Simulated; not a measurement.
input.yaml

```yaml
crystal:
  lattice:
    - [0.0, 1.5367713449, 1.5367713449]
    - [1.5367713449, 0.0, 1.5367713449]
    - [1.5367713449, 1.5367713449, 0.0]
  atoms:
    - { symbol: Be, position: [0.0, 0.0, 0.0] }
hamiltonian:
  xc: blyp
  pseudopotentials:
    kind: paw
    paw:
      Be: "pseudopotentials/Be.paw"
basis:
  ecutwfc: 420
  fft_grid_basis: typed
kpoints:
  mp_grid: { grid: [19, 19, 19], shift: [0, 0, 0] }
magnetization:
  spin_polarized: false
scf:
  occupations: { method: fermi_dirac, width: 0.1 }
  lower_state_search: "off"
output:
  stress: true
  write_density: true
  write_potential: true
  elf: true
  volumetric_format: npy
```

Output

```
Engine: dft, aarch64-unknown-linux-gnu
Pseudopotentials: kind: paw
Pseudopotential: Be, paw, valence charge 2, recommended cutoff 420 eV (normal) 
Functional definition: BLYP
  parameter beta = 0.0042
  parameter a = 0.04918
  parameter b = 0.132
  parameter c = 0.2533
  parameter d = 0.349
  exchange = b88_x(beta = beta)
  correlation = lyp_c(a = a, b = b, c = c, d = d)
Crystal: 1 atoms, lattice volume = 7.259 Å³
Basis set: ecut = 420 eV, 137 PW (Γ), exchange–correlation on 30×30×30 points (8 copies of the dense FFT grid, shifted against one another)
Bands: 5, of which v1, the nominal top of the filled ones, is band 1 counted from 1 (0 counted from 0)
Symmetry: 48 space group operations
Space group: Fm-3m (ITA 225), of the structure as read, at distance tolerance 1.9e-5 Å
k-points: 220 of 6859
Non-local potential: Be, projectors of the file, l = 0: 2, l = 1: 2, l = 2: 1
PAW form: soft (Blöchl's): semilocal exchange-correlation on the pseudo side does not see the compensation charge
PAW frozen core: Be, regenerated for the run's functional, and the local potential with it (the file was generated under x = pbe(κ = 0.804, μ = 0.2195149727645171), c = pbe(β = 0.06672455060314922))
PAW one-centre angular grid: Be, 110 points (default); XC on 64 Gauss nodes
Initial density: superposition of atomic densities (neutral atoms: chi_scale 0, normalization atom), corrected by the library's trained network
Initial wavefunctions: pseudopotential atomic-orbital guess
Functional: x = b88, c = lyp
SCF iter   1: F=—  HF=-92.770653 eV  |F-HF|=—  |Δ(HF+E_count)|=         —  Δρ=3.32e-3  dr2=4.95e-4  ethr=1.77e-3  ⟨swp⟩=4.7  Hψ=10234  notcnv=0
SCF iter   2: F=—  HF=-92.770629 eV  |F-HF|=—  |Δ(HF+E_count)|=   2.44e-5  Δρ=1.65e-3  dr2=1.20e-4  ethr=2.48e-5  ⟨swp⟩=1.1  Hψ=2871  notcnv=0
SCF iter   3: F=—  HF=-92.770645 eV  |F-HF|=—  |Δ(HF+E_count)|=   1.62e-5  Δρ=6.36e-5  dr2=1.28e-7  ethr=6.00e-6  ⟨swp⟩=2.0  Hψ=1328  notcnv=0
SCF iter   4: F=—  HF=-92.770638 eV  |F-HF|=—  |Δ(HF+E_count)|=   7.06e-6  Δρ=8.24e-6  dr2=2.02e-9  ethr=6.40e-9  ⟨swp⟩=2.0  Hψ=1333  notcnv=0
iter 5 did not close the SCF: its close was put off for the readings that it lacked (scf_convergence_deferred on its scf_iter line)
SCF iter   5: F=-92.770638 eV  HF=-92.770638 eV  |F-HF|=1.04e-11  |Δ(HF+E_count)|=   6.06e-9  Δρ=2.93e-7  dr2=1.72e-12  ethr=1.01e-10  ⟨swp⟩=2.0  Hψ=1342  notcnv=0
SCF iter   6: F=-92.770638 eV  HF=-92.770638 eV  |F-HF|=4.26e-14  |Δ(HF+E_count)|=  1.19e-11  Δρ=2.34e-8  dr2=1.37e-14  ethr=1.00e-12  ⟨swp⟩=2.0  Hψ=3114  notcnv=0
SCF 1 converged in 6 iterations: F = -92.770638 eV  dr2 = 1.37e-14
SCF converged after 6 iterations
Free energy (F): -92.770638 eV
Harris-Foulkes:  -92.770638 eV  (|F-HF|=4.26e-14)
Internal energy: -92.768420 eV  (E = F + TS)
E sigma→0 (E₀):  -92.769529 eV
Entropy (-TS):   -0.002218 eV (-2.218 meV/atom)
Fermi energy:    9.985429 eV
--- Per-component energies (eV) ---
  E_band       = 8.285646
  E_kinetic    = 22.485847
  E_local      = 2.866295  (includes V_loc(G=0)·N_el)
  E_nonlocal   = 4.811653
  E_hartree    = 0.023860
  E_xc         = -19.284277
  E_vxc        = -20.221033  (∫ρ·V_xc dr)
  E_paw        = -60.711272  (= ΣΔE_a)
  E_vpaw       = -1.704836  (= ΣTr[D̂ρ^β])
  E_aug_tail   = -0.000001  (compensation charges beyond the density's cutoff)
  E_ewald      = -42.960450
  E_core_change = -0.000075  (= ΣΔE_core)
  E_smearing   = -0.002218  (= −TS)
  E_closure    = 0.000000  (closes the sum)
  Σ components = -92.770638   (vs F -92.770638, Δ=0.00e0)
--- Stress (GPa, compression-positive) ---
       11.410312      -0.000000       0.000000
       -0.000000      11.410312       0.000000
        0.000000      -0.000000      11.410312
  P = ⅓ Tr σ = 11.4103 GPa (114.103 kbar)
--- Band table (eV; the first three rows and the last of 220) ---
  k-point 0: bands = ["-2.3603", "30.3177", "30.3177", "30.3177", "40.5878"]
  k-point 1: bands = ["-2.2666", "29.5529", "30.1518", "30.1518", "39.3950"]
  k-point 2: bands = ["-1.9852", "27.4994", "29.7246", "29.7246", "38.6565"]
  k-point 219: bands = ["10.5145", "10.7660", "13.7596", "21.2098", "36.4913"]
```

The BLYP equation of state behind this needed 0.69 s of wall time on 2 threads (processor not recorded). The program was a development build.
